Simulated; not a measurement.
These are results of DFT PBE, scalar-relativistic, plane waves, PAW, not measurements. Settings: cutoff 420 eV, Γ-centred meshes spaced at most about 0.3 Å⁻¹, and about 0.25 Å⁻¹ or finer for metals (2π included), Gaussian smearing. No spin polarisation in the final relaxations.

Temperature and zero-point effects are left out.

Two relaxed structures of Cd3HgO4:

A.

```yaml
crystal:
  lattice:
    - [3.38917, 0.00000, 0.00000]
    - [0.00000, 3.38917, 0.00000]
    - [0.00000, 0.00000, 9.68961]
  atoms:
    - { symbol: Cd, position: [0.00000, 0.00000, 0.74639] }
    - { symbol: Cd, position: [0.00000, 0.00000, 0.25361] }
    - { symbol: Cd, position: [0.50000, 0.50000, 0.50000] }
    - { symbol: Hg, position: [0.50000, 0.50000, 0.00000] }
    - { symbol: O, position: [0.00000, 0.00000, 0.00000] }
    - { symbol: O, position: [0.50000, 0.50000, 0.25634] }
    - { symbol: O, position: [0.00000, 0.00000, 0.50000] }
    - { symbol: O, position: [0.50000, 0.50000, 0.74366] }
```

B.

```yaml
crystal:
  lattice:
    - [3.40745, 0.00000, 0.00000]
    - [0.00000, 4.77987, 0.00000]
    - [0.00000, 0.00000, 6.83038]
  atoms:
    - { symbol: Cd, position: [0.50000, 0.50000, 0.25274] }
    - { symbol: Cd, position: [0.00000, 0.00000, 0.50000] }
    - { symbol: Cd, position: [0.50000, 0.50000, 0.74726] }
    - { symbol: Hg, position: [0.00000, 0.00000, 0.00000] }
    - { symbol: O, position: [0.00000, 0.50000, 0.00000] }
    - { symbol: O, position: [0.50000, 0.00000, 0.26149] }
    - { symbol: O, position: [0.00000, 0.50000, 0.50000] }
    - { symbol: O, position: [0.50000, 0.00000, 0.73851] }
```

Task: Which arrangement of the elements on these sites is preferred, and by what margin?

Result: They are level within the accuracy (under 1 meV/atom apart). The two share one framework of sites and differ in which element sits where. A has Cd and Hg ordered on rock salt sites, space group P4/mmm (No. 123), 13.9 Å³/atom and no gap on its mesh; B has Cd and Hg ordered on rock salt sites, space group Pmmm (No. 47), 13.9 Å³/atom and no gap. Counting O atoms around Cd and Hg (those within 1.25 times the shortest such distance or 1.15 times the sum of covalent radii; the shortest distance is added where it is long for a bond), A and B both have Cd 6, Hg 6 from 2.4 Å. In A, around Cd on a site of symmetry 4mm lie 6 O at 2.39–2.46 Å; Hg is surrounded by 6 O at 2.40–2.48 Å; around O on a site of symmetry 4/mmm lie 4 Hg at 2.40 Å and 2 Cd at 2.46 Å; 3 more sites not described. In B, Cd on a site of symmetry mm2 has 6 O at 2.39–2.43 Å; around Hg lie 6 O at 2.39–2.47 Å; O on a site of symmetry mmm is surrounded by 2 Hg at 2.39 Å and 4 Cd at 2.43 Å; 3 more sites not described. Both come from invented guesses. A third cell relaxed alike, in Cmmm, lies 5 meV/atom below the lower of the two.

The k mesh leaves some 4 meV/atom of noise in the energy of each metallic cell. These runs have no spin–orbit coupling, which can matter for Hg. Cells relaxed within their symmetry can be saddle points.

Run times: 3 of the runs behind this (PBE cell relaxation; inputs of 8 atoms) needed 71 s to 6.8 min of wall time each, on one thread of AMD EPYC 9R45 (Zen 5). Launch command: `dft run input.yaml --threads 1 --pin off --max-ram 2560MiB --backend cpu --events-out ev --progress --plain --runs-dir out`. The hosts were shared with other jobs. The program was a development build.
